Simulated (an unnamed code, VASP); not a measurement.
**One calculation of Mn, two programs**

```xyz
4
Lattice="2.4534 0.0000 0.0000 -1.2267 2.1247 0.0000 0.0000 0.0000 7.9180" Properties=species:S:1:pos:R:3 pbc="T T T"
Mn    0.0000    0.0000    0.0000
Mn    0.0000    0.0000    3.9590
Mn    0.0000    1.4165    5.9385
Mn    1.2267    0.7082    1.9795
```

Alike in both runs: functional PBEsol; k mesh 21 × 21 × 6; occupations gaussian, width 0.1 eV; no spin polarisation.

The unnamed code relaxed the structure, and its values are those at the end. VASP's run is a single point on that final structure, the one shown.

```csv
,VASP,unnamed code
version,VASP 6.6.1,unnamed code
potentials or method,"VASP PAW PBE potentials, release 64 (Mn_pv)","scalar-relativistic, plane waves, PAW"
plane-wave cutoff (eV),520,420
valence electrons in the cell,52,60
```

```csv
,VASP,unnamed code,unnamed code less VASP
gap on the k mesh at the Fermi level (eV),none,none,-
pressure (GPa),-0.1,0.0,+0.06
```

A gap of «none» marks a metal or a gap that the smearing closes. The functional is the same, so the differences come from potentials, cutoffs and numerics. The two sets of potentials don't hold the same shells in valence.

Caveats: the PAW data sets were made with another functional, which shifts forces and pressure a little (VASP); the run has no spin polarisation. Spin polarisation is off, so any magnetic state and its effect on volume and gap are missing.
